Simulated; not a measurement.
Settings compared: ZnIn2Te4

Run with:

```bash
dft run input.yaml --threads 1 --pin off --max-ram 2560MiB --backend cpu --events-out ev --progress --plain --runs-dir out
```

input.yaml:

```yaml
crystal:
  lattice:
    - [0.0, 6.109208, 0.0]
    - [6.109208, 0.0, 0.0]
    - [3.054604, 3.054604, -6.221767]
  atoms:
    - { symbol: In, position: [0.5, 0.5, 0.0] }
    - { symbol: Zn, position: [0.0, 0.0, 0.0] }
    - { symbol: In, position: [0.75, 0.25, 0.5] }
    - { symbol: Te, position: [0.375, 0.375, 0.75] }
    - { symbol: Te, position: [0.625, 0.125, 0.25] }
    - { symbol: Te, position: [0.875, 0.875, 0.75] }
    - { symbol: Te, position: [0.125, 0.625, 0.25] }
  symmetry: { tolerance: 0.0003 }
kpoints:
  mp_grid: { grid: [4, 4, 4], shift: [0, 0, 0] }
magnetization:
  spin_polarized: false
scf:
  occupations: { method: fermi_dirac }
hamiltonian:
  pseudopotentials: { kind: paw }
  xc: pbesol
basis:
  ecutwfc: 420
output:
  forces: true
  stress: true
  eigenvalues: true
```

Origin of the cell: a known structure type with other elements, at an estimated volume, so it need not be a known compound.

The smearing width isn't typed, so it takes its default of 0.1 eV.

Output of this run (shortened):

```
Pseudopotentials: kind: paw
Pseudopotential: In, paw, valence charge 13, recommended cutoff 420 eV (normal), In.paw
Pseudopotential: Zn, paw, valence charge 12, recommended cutoff 420 eV (normal), Zn.paw
Pseudopotential: Te, paw, valence charge 16, recommended cutoff 420 eV (normal), Te.paw
Functional definition: PBEsol
  exchange = pbesol_x
  correlation = pbesol_c
Crystal: 7 atoms, lattice volume = 232.211 Å³
Basis set: ecut = 420 eV, 4549 PW (Γ), exchange–correlation on 90×90×108 points (8 copies of the dense FFT grid, shifted against one another)
Bands: 62, of which v1, the nominal top of the filled ones, is band 51 counted from 1 (50 counted from 0)
Symmetry: 4 space group operations
Space group: I-4 (ITA 82), of the structure as read, at distance tolerance 1.8e-3 Å
k-points: 14 of 64 (time reversal used)
[… 8 lines left out …]
Initial density: superposition of atomic densities (neutral atoms: chi_scale 0, normalization atom), corrected by the library's trained network
Functional: x = pbesol(κ = 0.804, μ = 0.123457), c = pbesol(β = 0.046)
SCF iter   1: F=—  HF=-41939.209427 eV  Δρ=2.84e-3  dr2=1.73e-2  defer=2
SCF iter   2: F=—  HF=-41939.202822 eV  Δρ=1.26e-3  dr2=4.53e-3  defer=2
SCF iter   3: F=—  HF=-41939.202632 eV  Δρ=8.44e-4  dr2=1.28e-3
SCF iter   4: F=—  HF=-41939.202244 eV  Δρ=2.23e-4  dr2=1.43e-4
SCF iter   5: F=—  HF=-41939.202303 eV  Δρ=1.12e-4  dr2=4.50e-5
SCF iter   6: F=—  HF=-41939.202301 eV  Δρ=2.89e-5  dr2=2.61e-6
SCF iter   7: F=—  HF=-41939.202305 eV  Δρ=7.00e-6  dr2=1.18e-7
SCF iter   8: F=-41939.202305 eV  HF=-41939.202305 eV  Δρ=2.38e-6  dr2=1.48e-8
SCF 1 converged in 8 iterations: F = -41939.202305 eV  dr2 = 1.48e-8
SCF converged after 8 iterations
Free energy (F): -41939.202305 eV
Harris-Foulkes:  -41939.202305 eV  (|F-HF|=1.40e-8)
Internal energy: -41939.201861 eV  (E = F + TS)
E sigma→0 (E₀):  -41939.202083 eV
Entropy (-TS):   -0.000444 eV (-0.063 meV/atom)
Fermi energy:    7.401245 eV
--- Per-component energies (eV) ---
  E_band       = -1259.490635
  E_kinetic    = 1348.683513
  E_local      = -10765.360409  (includes V_loc(G=0)·N_el)
  E_nonlocal   = 122.884916
  E_hartree    = 5616.681276
  E_xc         = -1057.999772
  E_vxc        = -671.523778  (∫ρ·V_xc dr)
  E_paw        = -28300.847793  (= ΣΔE_a)
  E_vpaw       = -2527.540584  (= ΣTr[D̂ρ^β])
  E_aug_tail   = -0.001051  (compensation charges beyond the density's cutoff)
  E_ewald      = -8906.010961
  E_core_change = 2.768421  (= ΣΔE_core)
  E_smearing   = -0.000444  (= −TS)
  Σ components = -41939.202305   (vs F -41939.202305, Δ=0.00e0)
--- Forces (eV/Å), atoms counted from 1 ---
  atom   1  In    -0.000000    -0.000000     0.000000
  atom   2  Zn     0.000000     0.000000     0.000000
  atom   3  In     0.000000    -0.000000     0.000000
  atom   4  Te     0.174156    -1.554785     0.196666
  atom   5  Te    -1.554785    -0.174156    -0.196666
  atom   6  Te    -0.174156     1.554785     0.196666
  atom   7  Te     1.554785     0.174156    -0.196666
  max |Σ_I F_I| component: 5.55e-17 eV/Å
--- Stress (GPa, compression-positive) ---
        4.684304      -0.000000      -0.000000
        0.000000       4.684304       0.000000
       -0.000000       0.000000       4.222819
  P = ⅓ Tr σ = 4.5305 GPa (45.305 kbar)
```

The same input was run again with these changes:

1. `scf.occupations.method` fermi_dirac → cold; `scf.occupations.width` default → 0.15
2. `scf.eigensolver.kind` default → davidson; `basis.precision` default → f64; `scf.mixing.algorithm` default → msr1; `scf.mixing.beta` default → 0.2; typed moments: none
3. `scf.occupations.method` fermi_dirac → tetrahedron_uncorrected; `hamiltonian.xc` pbesol → lda; `basis.xc_grid` default → 4

```json
{"run": "base", "end": "converged", "SCF iterations": "8", "P (GPa)": "4.53", "max force component (eV/Å)": "1.555", "moment (μB)": "–", "ΔE(σ→0) (meV/atom)": "0"}
{"run": "1", "end": "converged", "SCF iterations": "8", "P (GPa)": "4.53", "max force component (eV/Å)": "1.555", "moment (μB)": "–", "ΔE(σ→0) (meV/atom)": "-0.02"}
{"run": "2", "end": "converged", "SCF iterations": "8", "P (GPa)": "4.53", "max force component (eV/Å)": "1.555", "moment (μB)": "–", "ΔE(σ→0) (meV/atom)": "0.00"}
{"run": "3", "end": "converged", "SCF iterations": "8", "P (GPa)": "2.97", "max force component (eV/Å)": "1.456", "moment (μB)": "–", "ΔE(σ→0) (meV/atom)": "–"}
```

Energies are compared only where functional, datasets, charge and starting cell are the same.

Caveats of the base run: no spin-orbit coupling, though heavy elements are present.

The base run ran for 18 s on 1 thread of Arm Neoverse V1, on a shared host, peak memory 0.51 GiB, from the program's own first density.
